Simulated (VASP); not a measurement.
# BeSe (zincblende): a r²SCAN single-point calculation in VASP

INCAR

```
PREC = Accurate
ISMEAR = 0
NELM = 120
EDIFF = 1E-7
ENCUT = 520
ISIF = 2
LELF = .TRUE.
METAGGA = R2SCAN
ALGO = Normal
IBRION = -1
LCHARG = .TRUE.
NBANDS = 11
LREAL = .FALSE.
SIGMA = 0.01
LASPH = .TRUE.
LWAVE = .FALSE.
NSW = 0
```

KPOINTS

```
KPOINTS created by Atomic Simulation Environment
0
Gamma
8 8 8
0 0 0
```

KPOINTS_OPT

```
special points
7
Reciprocal
0.0000000000 0.0000000000 0.0000000000 1
-0.5000000000 -0.5000000000 0.0000000000 1
-0.3750000000 -0.3750000000 0.2500000000 1
-0.3750000000 0.0000000000 0.3750000000 1
0.0000000000 0.0000000000 0.5000000000 1
-0.5000000000 -0.2500000000 0.2500000000 1
0.0000000000 0.5000000000 0.5000000000 1
```

POSCAR

```
Be Se
 1.0000000000000000
    -0.0000000000000000    2.5810353744964103    2.5810353744964103
     2.5810353744964103    0.0000000000000000    2.5810353744964103
     2.5810353744964103    2.5810353744964103    0.0000000000000000
 Be  Se
   1   1
Cartesian
  0.0000000000000000  0.0000000000000000 -0.0000000000000000
  1.2905176872482054  1.2905176872482054  1.2905176872482054
```

VASP ran with the recommended PBE PAW datasets (8 valence electrons in the cell).

Command

```
mpirun -np 1 vasp_std
```

OSZICAR

```
N       E                     dE             d eps       ncg     rms          rms(c)
DAV:   1     0.906292437606E+01    0.90629E+01   -0.36879E+03   638   0.622E+02
DAV:   2    -0.205836007881E+02   -0.29647E+02   -0.28207E+02   862   0.112E+02
DAV:   3    -0.218089271163E+02   -0.12253E+01   -0.12236E+01   818   0.229E+01
DAV:   4    -0.218137174108E+02   -0.47903E-02   -0.47898E-02   780   0.162E+00
DAV:   5    -0.218137312195E+02   -0.13809E-04   -0.13809E-04   792   0.909E-02    0.372E+00
DAV:   6    -0.205223110242E+02    0.12914E+01   -0.26624E-01   682   0.331E+00    0.260E+00
DAV:   7    -0.205265117005E+02   -0.42007E-02   -0.11120E-01   760   0.231E+00    0.317E-01
DAV:   8    -0.205280281759E+02   -0.15165E-02   -0.26216E-03   833   0.359E-01    0.132E-01
DAV:   9    -0.205286076032E+02   -0.57943E-03   -0.71884E-04   744   0.204E-01    0.553E-02
DAV:  10    -0.205286029374E+02    0.46658E-05   -0.37036E-05   799   0.458E-02    0.172E-02
DAV:  11    -0.205286036812E+02   -0.74379E-06   -0.59748E-06   745   0.110E-02    0.577E-03
DAV:  12    -0.205286042833E+02   -0.60207E-06   -0.36171E-07   747   0.444E-03    0.677E-04
DAV:  13    -0.205286042724E+02    0.10853E-07   -0.26878E-08   444   0.105E-03
   1 F= -.20528604E+02 E0= -.20528604E+02  d E =-.533569E-86
       N       E                     dE             ncg
DAV:   1     0.384249138363E+03   -0.19972E+04      154
DAV:   2     0.165650921473E+03   -0.21860E+03      203
DAV:   3     0.156441168642E+03   -0.92098E+01      201
DAV:   4     0.156402506828E+03   -0.38662E-01      197
DAV:   5     0.156402377063E+03   -0.12976E-03      195
DAV:   6     0.156402376346E+03   -0.71764E-06      205
DAV:   7     0.156402376341E+03   -0.45980E-08      195
```

From OUTCAR

```
k-points           NKPTS =     29   k-points in BZ     NKDIM =     29   number of bands    NBANDS=     11

   NELECT =       8.0000    total number of electrons

   dimension x,y,z NGX =    28 NGY =   28 NGZ =   28
   dimension x,y,z NGXF=    56 NGYF=   56 NGZF=   56

  energy-cutoff  :      520.00
  volume of cell :       34.39
      direct lattice vectors                 reciprocal lattice vectors
     0.000000000  2.581035374  2.581035374    -0.193720708  0.193720708  0.193720708
     2.581035374  0.000000000  2.581035374     0.193720708 -0.193720708  0.193720708
     2.581035374  2.581035374  0.000000000     0.193720708  0.193720708 -0.193720708

 k-points in reciprocal lattice and weights: KPOINTS created by Atomic Simulation Env
   0.00000000  0.00000000  0.00000000       0.002
   0.12500000  0.00000000  0.00000000       0.016
   0.25000000  0.00000000  0.00000000       0.016
   0.37500000  0.00000000  0.00000000       0.016
   0.50000000  0.00000000  0.00000000       0.008
   0.12500000  0.12500000  0.00000000       0.012
   0.25000000  0.12500000  0.00000000       0.047
   0.37500000  0.12500000  0.00000000       0.047
   ...

 E-fermi :   3.1517

 k-point     1 :       0.0000    0.0000    0.0000
  band No.  band energies     occupation
      1     -11.2480      2.00000
      2       3.0145      2.00000
      3       3.0145      2.00000
      4       3.0145      2.00000
      5       8.0560      0.00000
      6       8.6074      0.00000
      7       8.6074      0.00000
      8       8.6074      0.00000
      9      15.9384      0.00000
     10      16.1306      0.00000
     11      16.1306      0.00000

 k-point     2 :       0.1250    0.0000    0.0000
  band No.  band energies     occupation
      1     -11.0889      2.00000
      2       1.7191      2.00000
      3       2.8069      2.00000
      4       2.8069      2.00000
      5       8.2216      0.00000
      6       8.9638      0.00000
      7       8.9638      0.00000
      8       9.7635      0.00000
      9      15.2366      0.00000
     10      15.2366      0.00000
     11      16.1494      0.00000

 k-point     3 :       0.2500    0.0000    0.0000
  band No.  band energies     occupation
      1     -10.6567      2.00000
      2      -0.4101      2.00000
      3       2.3924      2.00000
      4       2.3924      2.00000
      5       8.1004      0.00000
      6       9.5207      0.00000
      7       9.5207      0.00000
      8      12.0375      0.00000
      9      14.9343      0.00000
     10      14.9343      0.00000
     11      15.9713      0.00000

 k-point     4 :       0.3750    0.0000    0.0000
  band No.  band energies     occupation
      1     -10.1249      2.00000
      2      -2.1104      2.00000
      3       2.0572      2.00000
      4       2.0572      2.00000
      5       7.9729      0.00000
      6       9.6211      0.00000
      7       9.6211      0.00000
      8      13.5413      0.00000
      9      16.2788      0.00000
     10      16.2788      0.00000
     11      16.2905      0.00000

 k-point     5 :       0.5000    0.0000    0.0000
  band No.  band energies     occupation
      1      -9.8586      2.00000
      2      -2.7820      2.00000
      3       1.9344      2.00000
      4       1.9344      2.00000
      5       7.9231      0.00000
      6       9.5624      0.00000
      7       9.5624      0.00000
      8      13.7868      0.00000
      9      17.4630      0.00000
     10      18.1356      0.00000
     11      18.1356      0.00000

 k-point     6 :       0.1250    0.1250    0.0000
  band No.  band energies     occupation
      1     -11.0358      2.00000
      2       1.9159      2.00000
      3       2.4110      2.00000
      4       2.4110      2.00000
      5       8.0940      0.00000
      6       9.3459      0.00000
      7       9.5857      0.00000
      8       9.5857      0.00000
      9      13.8174      0.00000
     10      16.4706      0.00000
     11      16.7024      0.00000

 k-point     7 :       0.2500    0.1250    0.0000
  band No.  band energies     occupation
      1     -10.6931      2.00000
      2       0.2236      2.00000
      3       1.9281      2.00000
      4       2.1062      2.00000
      5       8.1647      0.00000
      6       9.5012      0.00000
      7      10.4025      0.00000
      8      10.8600      0.00000
      9      13.8048      0.00000
     10      16.3577      0.00000
     11      17.1601      0.00000

 k-point     8 :       0.3750    0.1250    0.0000
  band No.  band energies     occupation
      1     -10.1830      2.00000
      2      -1.5379      2.00000
      3       1.6211      2.00000
      4       1.6326      2.00000
      5       8.3124      0.00000
      6       9.6845      0.00000
      7      10.5959      0.00000
      8      11.7526      0.00000
      9      15.6929      0.00000
     10      16.9330      0.00000
     11      17.2711      0.00000

 k-point     9 :       0.5000    0.1250    0.0000
  band No.  band energies     occupation
      1      -9.8004      2.00000
      2      -2.5382      2.00000
      3       1.1978      2.00000
      4       1.6244      2.00000
      5       8.3792      0.00000
      6       9.6168      0.00000
      7      10.3187      0.00000
      8      13.4800      0.00000
      9      15.9659      0.00000
     10      18.1418      0.00000
     11      18.2945      0.00000

 k-point    10 :      -0.3750    0.1250    0.0000
  band No.  band energies     occupation
      1      -9.8909      2.00000
      2      -2.3180      2.00000
      3       1.0241      2.00000
      4       1.8968      2.00000
      5       8.5607      0.00000
      6       9.7087      0.00000
      7      10.0503      0.00000
      8      13.6418      0.00000
      9      15.6885      0.00000
     10      16.1811      0.00000
     11      18.4979      0.00000

 k-point    11 :      -0.2500    0.1250    0.0000
  band No.  band energies     occupation
      1     -10.3615      2.00000
      2      -1.0104      2.00000
      3       1.1920      2.00000
      4       2.3540      2.00000
      5       8.7531      0.00000
      6       9.7195      0.00000
      7       9.9207      0.00000
      8      12.0184      0.00000
      9      14.0318      0.00000
     10      16.3629      0.00000
     11      17.5917      0.00000

 k-point    12 :      -0.1250    0.1250    0.0000
  band No.  band energies     occupation
      1     -10.8375      2.00000
      2       0.6760      2.00000
      3       1.8292      2.00000
      4       2.7701      2.00000
      5       8.6867      0.00000
      6       9.1327      0.00000
      7       9.4531      0.00000
      8      10.8832      0.00000
      9      14.0184      0.00000
     10      15.2909      0.00000
     11      17.1182      0.00000

 k-point    13 :       0.2500    0.2500    0.0000
  band No.  band energies     occupation
      1     -10.4581      2.00000
      2       0.0553      2.00000
      3       1.3708      2.00000
      4       1.3708      2.00000
      5       7.3313      0.00000
      6       9.3457      0.00000
      7      11.7087      0.00000
      8      11.7087      0.00000
      9      13.8786      0.00000
     10      17.4776      0.00000
     11      18.3016      0.00000

 k-point    14 :       0.3750    0.2500    0.0000
  band No.  band energies     occupation
      1     -10.0355      2.00000
      2      -1.0868      2.00000
      3       0.7848      2.00000
      4       1.0268      2.00000
      5       7.3722      0.00000
      6       9.2283      0.00000
      7      12.0120      0.00000
      8      12.4220      0.00000
      9      16.0231      0.00000
     10      18.3038      0.00000
     11      18.4358      0.00000

 k-point    15 :       0.5000    0.2500    0.0000
  band No.  band energies     occupation
      1      -9.6446      2.00000
      2      -1.9710      2.00000
      3       0.0256      2.00000
      4       1.0105      2.00000
      5       7.6228      0.00000
      6      10.7083      0.00000
      7      11.8185      0.00000
      8      12.2097      0.00000
      9      16.5637      0.00000
     10      18.3233      0.00000
     11      18.8761      0.00000

 k-point    16 :      -0.3750    0.2500    0.0000
  band No.  band energies     occupation
      1      -9.5904      2.00000
      2      -2.0472      2.00000
      3      -0.4450      2.00000
      4       1.3226      2.00000
      5       8.0314      0.00000
      6      11.5325      0.00000
      7      11.6512      0.00000
      8      13.2227      0.00000
      9      14.2729      0.00000
     10      15.6814      0.00000
     11      19.8984      0.00000

 ...

  Total        0.0562732      0.0562732      0.0562732     -0.0000000     -0.0000000      0.0000000
  in kB        2.6218057      2.6218057      2.6218057     -0.0000000     -0.0000000      0.0000000
  external PRESSURE =       2.6218057 kB  Pullay stress =       0.0000000 kB

 POSITION                                       TOTAL-FORCE (eV/Angst)
 -----------------------------------------------------------------------------------
      0.00000      0.00000      0.00000        -0.000000     -0.000000     -0.000000
      1.29052      1.29052      1.29052         0.000000      0.000000      0.000000
 -----------------------------------------------------------------------------------
    total drift:                                0.000000      0.000000      0.000000

  FREE ENERGIE OF THE ION-ELECTRON SYSTEM (eV)
  ---------------------------------------------------
  free  energy   TOTEN  =       -20.5286042724 eV

  energy  without entropy=      -20.5286042724  energy(sigma->0) =      -20.52860427
```

```
gap between bands v and c : 3.12 eV
least direct gap          : 5.04 eV
pressure                  : 0.3 GPa
```

Band v is the last that the valence electrons fill when counted band by band, and c is the next.

The run took about 36 s on one core of a shared host (Intel Xeon Platinum 8488C) and held 0.17 GiB at most.
